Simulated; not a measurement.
The calculation used DFT PBE, scalar-relativistic, plane waves, PAW. Each cell gets a short relaxation within its symmetry: 420 eV, a coarse mesh through Γ, smearing of 0.2 eV, at most 16 steps to 0.08 eV/Å and 0.8 GPa. No spin polarisation. Energies are free energies per atom, good to about 0.1 eV/atom between metallic cells, end volumes are rough, and groups of ends are read at 0.1 Å.

Two trial cells of Si2Sb2Te, not yet relaxed:

A.

```
CELL_PARAMETERS angstrom
5.60041 0.00000 0.00000
0.00000 5.90162 0.00000
0.00000 0.00000 8.76979
ATOMIC_POSITIONS crystal
Si 0.00000 0.50000 0.91292
Si 0.50000 0.00000 0.08708
Si 0.00000 0.50000 0.16841
Si 0.50000 0.00000 0.83159
Sb 0.00000 0.00000 0.71994
Sb 0.50000 0.50000 0.28006
Sb 0.00000 0.50000 0.52307
Sb 0.50000 0.00000 0.47693
Te 0.00000 0.00000 0.99354
Te 0.50000 0.50000 0.00646
```

B.

```
CELL_PARAMETERS angstrom
-2.25361 3.12110 4.82888
2.25361 -3.12110 4.82888
2.25361 3.12110 -4.82888
ATOMIC_POSITIONS crystal
Si 0.28959 0.50000 0.78959
Si 0.71041 0.50000 0.21041
Sb 0.71025 0.21025 0.50000
Sb 0.28975 0.78975 0.50000
Te 0.00000 0.00000 0.00000
```

Problem. Does the order of the two change on relaxation?

Solution. As given, B is lower by 0.38 eV/atom. Relaxed, A is lower by 0.16 eV/atom, so the order turns round. A goes from Pmmn at 29.0 Å³/atom to P4/nmm at 24.4 Å³/atom and gains 0.72 eV/atom. B goes from Immm at 27.2 Å³/atom to Immm at 23.8 Å³/atom and gains 0.18 eV/atom. The closest pair in A goes from Si–Si at 2.24 Å to Si–Si at 2.47 Å. The closest pair in B goes from Si–Si at 2.63 Å to Si–Si at 2.42 Å. At the end: counting all near atoms (for each partner element, those within 1.25 times its shortest distance or 1.15 times the sum of covalent radii, where it is the nearest in units of that sum or under 1.3; the shortest distance is added where it is long for a bond; a slash parts the counts of unlike sites), A has Si 6, Sb 8/14 from 3.0 Å, Te 13 and B has Si 9, Sb 16, Te 12 from 3.1 Å. A and B both hold Si–Si pairs.

These runs have no spin–orbit coupling, which can matter for Sb and Te.

Of two of the runs behind this (PBE cell relaxation; inputs of 5 to 10 atoms), the shorter took 23 s of wall time and the longer 88 s, on one thread of Intel Xeon 6975P-C (Granite Rapids). Launch command: `dft run input.yaml --threads 1 --pin off --max-ram 2560MiB --backend cpu --events-out ev --progress --plain --runs-dir out`. The hosts were shared, and the program was a development build.
